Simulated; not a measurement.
Theory: DFT PBE, scalar-relativistic, plane waves, PAW. All cells share a 420 eV cutoff and Γ-centred k meshes spaced about 0.3 Å⁻¹ or finer (0.25 for metals, 2π included). Collinear spin in cells that started with moments and kept them past the coarse steps, no spin elsewhere.

Temperature and zero-point effects are left out. All come from trial cells, and lower structures may exist.

Question: These unrelaxed guesses for Gd₂O₃ are each relaxed within their symmetry. Order them by the energy at which they end, lowest first.
A.

Space group Cmcm (No. 63). a = 3.500 Å, b = 11.000 Å, c = 8.100 Å, α = 90.00°, β = 90.00°, γ = 90.00°
```tsv
atom	site	symmetry	x	y	z
Gd	4a	2/m..	0.0000	0.0000	0.5000
Gd	4c	m2m	0.5000	0.2500	0.7500
O	4c	m2m	0.0000	0.0800	0.7500
O	8f	m..	0.5000	0.1400	0.4500
```

B.

Space group P-3m1 (No. 164). a = 4.144 Å, b = 4.144 Å, c = 6.551 Å, α = 90.00°, β = 90.00°, γ = 120.00°
```csv
atom,site,symmetry,x,y,z
Gd,2d,3m.,0.3333,0.6667,0.2350
O,2d,3m.,0.3333,0.6667,0.6300
O,1a,-3m.,0.0000,0.0000,0.0000
```

C.

Space group R32:H (No. 155). a = 5.849 Å, b = 5.849 Å, c = 7.265 Å, α = 90.00°, β = 90.00°, γ = 120.00°
```tsv
atom	site	symmetry	x	y	z
Gd	6c	3.	0.3333	0.6667	0.9188
O	9e	.2	0.3333	0.4116	0.1667
```

Answer: B (ends in P-3m1, La2O3 (A sesquioxide) type, 0 meV/atom), A (ends in Cmcm, 89 meV/atom), C (ends in R32, 129 meV/atom).

The 4f shell of Gd is treated without a Hubbard U, which places its levels poorly. Another magnetic order may lie lower. Cells relaxed within their symmetry can be saddle points. The part of the Crystallography Open Database at hand lists Gd2O3 in space groups No. 199, 206; no cell shown has one of them. Some candidate types were left out of the draw beforehand, so a known form may be missing.

Timing: 6 of the runs behind this (PBE cell relaxation; inputs of 5 to 10 atoms) took 42 s to 17 min of wall time each (median 2.6 min), on one thread of Intel Xeon at 2.5 GHz (Skylake/Cascade Lake). Launch command: `dft run input.yaml --threads 1 --pin off --max-ram 2560MiB --backend cpu --events-out ev --progress --plain --runs-dir out`. The hosts were shared with other jobs. The program was a development build.
